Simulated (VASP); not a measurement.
# SiGe (Cm) in VASP: band structure with PBEsol

Aim: the band structure of SiGe with PBEsol.

All numbers are computed with VASP 6.6.1; they aren't measurements. Logs are shortened: lines on timing, memory, paths and dates and some standing lists are left out, and cuts for length are marked.

### Step 1. The structure

The structure is monoclinic, space group Cm (No. 8). Conventional cell: a = 13.577 Å, b = 7.840 Å, c = 7.839 Å, α = 90.00°, β = 125.26°, γ = 90.00°. Around Si (site symmetry 1) lie 2 Si at 2.37 Å and 2 Ge at 2.40 to 2.41 Å. Around Si (site symmetry m) lie 2 Si at 2.37 Å and 2 Ge at 2.41 Å. Si (site symmetry 1) has 1 Si at 2.37 Å and 3 Ge at 2.39 to 2.40 Å as nearest neighbours. Si (site symmetry 1) is surrounded by 3 Si at 2.37 Å and 1 Ge at 2.42 Å. Si (site symmetry m) is surrounded by 2 Si at 2.37 Å and 2 Ge at 2.39 to 2.41 Å. Ge (site symmetry m) is surrounded by 4 Ge at 2.42 to 2.43 Å. Around Ge (site symmetry m) lie 1 Si at 2.39 Å and 3 Ge at 2.43 Å. Around Ge (site symmetry m) lie 3 Si at 2.41 to 2.42 Å and 1 Ge at 2.45 Å.

The cell was built by a generator and needn't be a form met in nature.

### Step 2. Band structure, PBEsol

Contents of INCAR:

```
SYSTEM = SiGe
PREC = Accurate
ENCUT = 520
EDIFF = 1E-6
ISMEAR = 0
SIGMA = 0.03
LREAL = .FALSE.
LASPH = .TRUE.
NELM = 80
ALGO = Normal
ISIF = 2
LWAVE = .FALSE.
LCHARG = .FALSE.
GGA = PS
NBANDS = 86
ICORELEVEL = 1
LUSENCCL = .FALSE.
```

Contents of KPOINTS:

```
Automatic mesh
0
G
  6 6 6
  0 0 0
```

Contents of POSCAR:

```
SiGe                                    
1.0
   -0.0000000000      5.5437323802      5.5437323802
    5.5431265997      0.0000425554      5.5436898248
    5.5426294794      5.5431926995      0.0005396807
  Si              Ge            
     8     8
Direct
     0.3777736501928322    0.3777473666614384    0.3720898314801743
     0.3777422530450998    0.8723676559069095    0.3721478380028980
     0.3737163849945709    0.8735125317576705    0.8791362842485146
     0.8723891516655551    0.3777473666614384    0.3720898314801743
     0.8736347989992439    0.8735125317576705    0.8791362842485146
     0.2539871499687496    0.7487379390571044    0.2487518804025257
     0.7472779748783166    0.2525175367212862    0.2529265135220735
     0.7485230305716204    0.7487379390571044    0.2487518804025257
     0.3748846563878954    0.3750423801649292    0.8751883070592801
     0.8734467976899879    0.3736295627340993    0.8794768418859249
     0.8764577727829537    0.8764834610662097    0.3706009933678760
     0.2485638128981970    0.2483743438230421    0.2544980303805711
     0.2530201397658955    0.2470152603722032    0.7470116730472276
     0.2485579569842170    0.7544666550419428    0.7484174309896303
     0.7529529268146665    0.2470152603722032    0.7470116730472276
     0.7470715423601985    0.7530922088447555    0.7527647064348547
```

Contents of KPOINTS_OPT:

```
explicit points
6
Reciprocal
 0.0000000000  0.0000000000  0.0000000000 1
 0.3750000000  0.3750000000  0.7500000000 1
 0.5000000000  0.5000000000  0.5000000000 1
 0.6250000000  0.2500000000  0.6250000000 1
 0.5000000000  0.2500000000  0.7500000000 1
 0.5000000000  0.0000000000  0.5000000000 1
```

Potentials or basis: VASP PAW PBE potentials, release 64 (Si, Ge_d).

The run is started by

```
cat potpaw_PBE.64/Si/POTCAR potpaw_PBE.64/Ge_d/POTCAR > POTCAR
mpirun -np 1 vasp_std > vasp.out
```

OUTCAR:

```text
SYSTEM = SiGe
   PREC = Accurate
   ENCUT = 520
   EDIFF = 1E-6
   ISMEAR = 0
   LREAL = .FALSE.
   LASPH = .TRUE.
   NELM = 80
   ISIF = 2
   GGA = PS

 ion  position               nearest neighbor table
   1  0.378  0.378  0.372-   7 2.37   6 2.37  13 2.40  12 2.41
   2  0.378  0.872  0.372-   6 2.37   8 2.37  12 2.41  14 2.41
   3  0.374  0.874  0.879-   6 2.37  16 2.39  13 2.39  14 2.40
   4  0.872  0.378  0.372-   7 2.37   8 2.37  15 2.40  12 2.41
   5  0.874  0.874  0.879-   8 2.37  16 2.39  15 2.39  14 2.40
   6  0.254  0.749  0.249-   3 2.37   2 2.37   1 2.37  11 2.42
[... 8 lines left out ...]
  15  0.753  0.247  0.747-   5 2.39   4 2.40   9 2.42  10 2.43
  16  0.747  0.753  0.753-   3 2.39   5 2.39  10 2.43  11 2.45

  LATTYP: Found a base centered monoclinic cell.
 ALAT       =    13.5766332777
 B/A-ratio  =     0.5774643358
 C/A-ratio  =     0.5774036882
 COS(beta)  =    -0.5773001249

  Lattice vectors:

 A1 = (   5.5426294794,  -0.0005396807,  -5.5431926995)
 A2 = (   5.5426294794,   5.5431926995,   0.0005396807)
 A3 = (   0.0004971203,  -5.5431501441,   5.5431501441)

Analysis of symmetry for initial positions (statically):
=====================================================================
 Subroutine PRICEL returns:
 Original cell was already a primitive cell.

 Routine SETGRP: Setting up the symmetry group for a
 base centered monoclinic supercell.

 Subroutine GETGRP returns: Found  2 space group operations
 (whereof  2 operations were pure point group operations)
 out of a pool of  4 trial point group operations.

The static configuration has the point symmetry C_1h.

Analysis of symmetry for dynamics (positions and initial velocities):
=====================================================================
 Subroutine PRICEL returns:
 Original cell was already a primitive cell.

 Routine SETGRP: Setting up the symmetry group for a
 base centered monoclinic supercell.

 Subroutine GETGRP returns: Found  2 space group operations
 (whereof  2 operations were pure point group operations)
 out of a pool of  4 trial point group operations.

The dynamic configuration has the point symmetry C_1h.

 Subroutine INISYM returns: Found  2 space group operations
 (whereof  2 operations are pure point group operations),
 and found     1 'primitive' translations

----------------------------------------------------------------------------------------

                                     Primitive cell

  volume of cell :     340.6624

  direct lattice vectors                    reciprocal lattice vectors
    -0.000000000  5.543732380  5.543732380    -0.090205846  0.090187899  0.090195989
     5.543126600  0.000042555  5.543689825     0.090197756 -0.090197373  0.090197373
     5.542629479  5.543192699  0.000539681     0.090213936  0.090205463 -0.090205463

  length of vectors
     7.840021518  7.839563086  7.838860066     0.156225056  0.156226654  0.156245337

  position of ions in fractional coordinates (direct lattice)
     0.377773650  0.377747367  0.372089831
     0.377742253  0.872367656  0.372147838
     0.373716385  0.873512532  0.879136284
     0.872389152  0.377747367  0.372089831
     0.873634799  0.873512532  0.879136284
     0.253987150  0.748737939  0.248751880
[... 8 lines left out ...]
     0.752952927  0.247015260  0.747011673
     0.747071542  0.753092209  0.752764706

  ion indices of the primitive-cell ions
   primitive index   ion index
                 1           1
                 2           2
                 3           3
                 4           4
                 5           5
                 6           6
[... 8 lines left out ...]
                15          15
                16          16

----------------------------------------------------------------------------------------

 KPOINTS: Automatic mesh

Automatic generation of k-mesh.
 Grid dimensions read from file:
 generate k-points for:    6    6    6

 Generating k-lattice:

  Cartesian coordinates                     Fractional coordinates (reciprocal lattice)
    -0.015034308  0.015031317  0.015032665     0.166666667 -0.000000000  0.000000000
     0.015032959 -0.015032895  0.015032895     0.000000000  0.166666667 -0.000000000
     0.015035656  0.015034244 -0.015034244     0.000000000  0.000000000  0.166666667

  Length of vectors
     0.026037509  0.026037776  0.026040889

  Shift w.r.t. Gamma in fractional coordinates (k-lattice)
     0.000000000  0.000000000  0.000000000

 Subroutine IBZKPT returns following result:
 ===========================================

 Found     68 irreducible k-points:

 Following reciprocal coordinates:
            Coordinates               Weight
  0.000000  0.000000  0.000000      1.000000
  0.166667  0.000000  0.000000      4.000000
  0.333333  0.000000  0.000000      4.000000
  0.500000  0.000000  0.000000      2.000000
  0.000000  0.166667  0.000000      2.000000
  0.166667  0.166667  0.000000      4.000000
[... 16 lines left out ...]
  0.500000  0.000000  0.166667      4.000000
 -0.333333  0.000000  0.166667      4.000000
 [... further k-points ...]
   k-points           NKPTS =     68   k-points in BZ     NKDIM =     68   number of bands    NBANDS=     86
   number of dos      NEDOS =    301   number of ions     NIONS =     16
   total plane-waves  NPLWV = 216000
   dimension x,y,z NGX =    60 NGY =   60 NGZ =   60
   dimension x,y,z NGXF=   120 NGYF=  120 NGZF=  120
   ions per type =               8   8
   NGX,Y,Z   is equivalent  to a cutoff of  12.72, 12.72, 12.72 a.u.
   NGXF,Y,Z  is equivalent  to a cutoff of  25.45, 25.45, 25.45 a.u.
 SYSTEM =  SiGe
   PREC   = accura    normal or accurate (medium, high low for compatibility)
   ISTART =      0    job   : 0-new  1-cont  2-samecut
   ICHARG =      2    charge: 1-file 2-atom 10-const
   ISPIN  =      1    spin polarized calculation?
   LNONCOLLINEAR =      F non collinear calculations
   LSORBIT =      F    spin-orbit coupling
   LASPH  =      T    aspherical Exc in radial PAW
   ENCUT  =  520.0 eV  38.22 Ry    6.18 a.u.  14.58 14.58 14.58*2*pi/ulx,y,z
   NELM   =     80;   NELMIN=  2; NELMDL= -5     # of ELM steps
   EDIFF  = 0.1E-05   stopping-criterion for ELM
   LREAL  =      F    real-space projection
   EDIFFG = 0.1E-04   stopping-criterion for IOM
   NSW    =      0    number of steps for IOM
   IBRION =     -1    ionic relax: 0-MD 1-quasi-New 2-CG
   NFREE  =      0    steps in history (QN), initial steepest desc. (CG)
   ISIF   =      2    stress and relaxation
   ISYM   =      2    0-nonsym 1-usesym 2-fastsym
   POTIM  = 0.5000    time-step for ionic-motion
   TEBEG  =    0.0;   TEEND  =   0.0 temperature during run
   PSTRESS=    0.0 pullay stress
   NELECT =     144.0000    total number of electrons
   NUPDOWN=      -1.0000    fix difference up-down
   EMIN   =  10.00;   EMAX   =-10.00  energy-range for DOS
   EFERMI =   0.00;   METHOD = LEGACY
   ISMEAR =     0;   SIGMA  =   0.03  broadening in eV -4-tet -1-fermi 0-gaus
   EFERMI_NEDOS =   21; number of points for ismear=-14 and -15
   IALGO  =     38    algorithm
   IMIX   =      4    mixing-type and parameters
     AMIX     =   0.40;   BMIX     =  1.00
     AMIX_MAG =   1.60;   BMIX_MAG =  1.00
  volume/ion in A,a.u.               =      21.29       143.68
  Fermi-wavevector in a.u.,A,eV,Ry     =   1.228629  2.321773 20.538407  1.509530
  Thomas-Fermi vector in A             =   2.363548
   LORBIT       =      0    0 simple, 1 ext, 2 COOP (PROOUT), +10 PAW based schemes
   GGA     = PS    functional components
   LHFCALC =     F    Hartree Fock is set to
   AEXX    =    0.0000 exact exchange contribution
   IVDW    =     0    specifies the selected vdW correction
   LEPSILON=     F    determine dielectric tensor
   LRPA    =     F    only Hartree local field effects (RPA)
 non-spin polarized calculation
 Gauss-broadening in eV      SIGMA  =   0.03
  energy-cutoff  :      520.00
  volume of cell :      340.66
 maximum number of plane-waves:      9257
 NGX is ok and might be reduce to    60
   NGX = 29   NGY = 29   NGZ = 29

 number of electron     144.0000010 magnetization

 Free energy of the ion-electron system (eV)
  ---------------------------------------------------
  ext. energy  EPLUGINS =         0.00000000
  ---------------------------------------------------
  free energy    TOTEN  =       -85.27713957 eV

  energy without entropy =      -85.27713957  energy(sigma->0) =      -85.27713957

 the core state eigenenergies are
   1-  1s  -1774.9441  2s   -128.8806  2p    -84.9095
   2-  1s  -1774.9790  2s   -128.9083  2p    -84.9377
   3-  1s  -1774.9332  2s   -128.8724  2p    -84.9012
   4-  1s  -1774.9441  2s   -128.8806  2p    -84.9095
   5-  1s  -1774.9332  2s   -128.8724  2p    -84.9012
   6-  1s  -1774.9020  2s   -128.8481  2p    -84.8763
   7-  1s  -1774.8881  2s   -128.8375  2p    -84.8655
   8-  1s  -1774.9020  2s   -128.8481  2p    -84.8763
   9-  1s -10949.4953  2s  -1361.3287  2p  -1188.1901  3s   -158.1837  3p   -105.3111

  10-  1s -10949.5001  2s  -1361.3342  2p  -1188.1955  3s   -158.1857  3p   -105.3129

  11-  1s -10949.5714  2s  -1361.4005  2p  -1188.2625  3s   -158.2424  3p   -105.3690

  12-  1s -10949.5223  2s  -1361.3572  2p  -1188.2185  3s   -158.2007  3p   -105.3275

  13-  1s -10949.4720  2s  -1361.3107  2p  -1188.1716  3s   -158.1605  3p   -105.2876

  14-  1s -10949.4993  2s  -1361.3365  2p  -1188.1976  3s   -158.1816  3p   -105.3084

  15-  1s -10949.4720  2s  -1361.3107  2p  -1188.1716  3s   -158.1605  3p   -105.2876

  16-  1s -10949.4929  2s  -1361.3297  2p  -1188.1908  3s   -158.1776  3p   -105.3046

 E-fermi :   5.4580     XC(G=0):  -9.8722

 val. band max:        5.3399231596   @ k =   0.0000   0.0000   0.0000
 cond. band min:       5.5789019527   @ k =   0.0000   0.0000   0.0000
 fundamental gap:      0.2389787931
 Fermi energy:         5.4580096971

 k-point     1 :       0.0000    0.0000    0.0000
  band No.  band energies     occupation
      1     -19.1884      2.00000
      2     -19.1793      2.00000
      3     -19.1772      2.00000
      4     -19.1705      2.00000
      5     -19.1484      2.00000
      6     -19.1467      2.00000
[... 76 lines left out ...]
     83       7.0186      0.00000
     84       7.7823      0.00000

 k-point     2 :       0.1667    0.0000    0.0000
  band No.  band energies     occupation
      1     -19.1890      2.00000
      2     -19.1823      2.00000
      3     -19.1765      2.00000
      4     -19.1716      2.00000
      5     -19.1488      2.00000
      6     -19.1454      2.00000
[... 1903 lines left out ...]
     83       8.8158      0.00000
     84       9.1013      0.00000

 k-point    24 :      -0.3333    0.0000    0.1667
  band No.  band energies     occupation
      1     -19.1907      2.00000
      2     -19.1862      2.00000
      3     -19.1767      2.00000
      4     -19.1739      2.00000
      5     -19.1487      2.00000
      6     -19.1440      2.00000
[... 76 lines left out ...]
     83       8.4988      0.00000
     84       8.5775      0.00000

 [... further k-points ...]

 [bands above 84 left out]

------------------------ aborting loop because EDIFF is reached ----------------------------------------

  FORCE on cell =-STRESS in cart. coord.  units (eV):
  Direction    XX          YY          ZZ          XY          YZ          ZX
  --------------------------------------------------------------------------------------
  -------------------------------------------------------------------------------------
  Total       -0.0088339     -0.0076755     -0.0076755     -0.0025268      0.0063772      0.0025266
  in kB       -0.0415468     -0.0360989     -0.0360989     -0.0118838      0.0299928      0.0118830
  external PRESSURE =      -0.0379148 kB  Pullay stress =       0.0000000 kB

 VOLUME and BASIS-vectors are now :
 -----------------------------------------------------------------------------
  energy-cutoff  :      520.00
  volume of cell :      340.66
      direct lattice vectors                 reciprocal lattice vectors
    -0.000000000  5.543732380  5.543732380    -0.090205846  0.090187899  0.090195989
     5.543126600  0.000042555  5.543689825     0.090197756 -0.090197373  0.090197373
     5.542629479  5.543192699  0.000539681     0.090213936  0.090205463 -0.090205463

 POSITION                                       TOTAL-FORCE (eV/Angst)
 -----------------------------------------------------------------------------------
      4.15626      4.15686      4.18859        -0.000085     -0.000823      0.000342
      6.89832      4.15703      6.93044         0.000415     -0.000101      0.000101
      9.71472      6.94504      6.91474         0.000624      0.000624     -0.000664
      4.15626      6.89887      6.93061        -0.000085     -0.000342      0.000823
      9.71472      9.71646      9.68615         0.000624      0.000664     -0.000624
      5.52909      2.78695      5.55894         0.000827     -0.000523     -0.000548
[... 8 lines left out ...]
      5.50965      8.31501      5.54395        -0.000889     -0.000490      0.000397
      8.34678      8.31432      8.31688        -0.001070     -0.000894      0.000894
 -----------------------------------------------------------------------------------
    total drift:                               -0.000691      0.000169     -0.000165

  FREE ENERGIE OF THE ION-ELECTRON SYSTEM (eV)
  ---------------------------------------------------
  free  energy   TOTEN  =       -85.2771395719 eV

  energy  without entropy=      -85.2771395719  energy(sigma->0) =      -85.27713957
```

Run time: 23 min. Hardware: 1 × NVIDIA H100 80GB with 1 thread of AMD EPYC 7R13 (Zen 3), shared host; peak memory 3.2 GiB.

What came out:

* Free energy: -85.2771 eV
* Pressure: 0.0 GPa
* Band gap on the k mesh: 0.24 eV, direct
* Band gap along the path: 0.24 eV, direct

Core levels (eV, on the scale of the bands):
| atom | levels |
| --- | --- |
| 1 Si | 1s -1774.9, 2s -128.9, 2p -84.9 |
| 2 Si | 1s -1775.0, 2s -128.9, 2p -84.9 |
| 3 Si | 1s -1774.9, 2s -128.9, 2p -84.9 |
| 4 Si | 1s -1774.9, 2s -128.9, 2p -84.9 |
| 5 Si | 1s -1774.9, 2s -128.9, 2p -84.9 |
| 6 Si | 1s -1774.9, 2s -128.8, 2p -84.9 |

Caveat: the PAW data sets were made with another functional, which shifts forces and pressure a little.
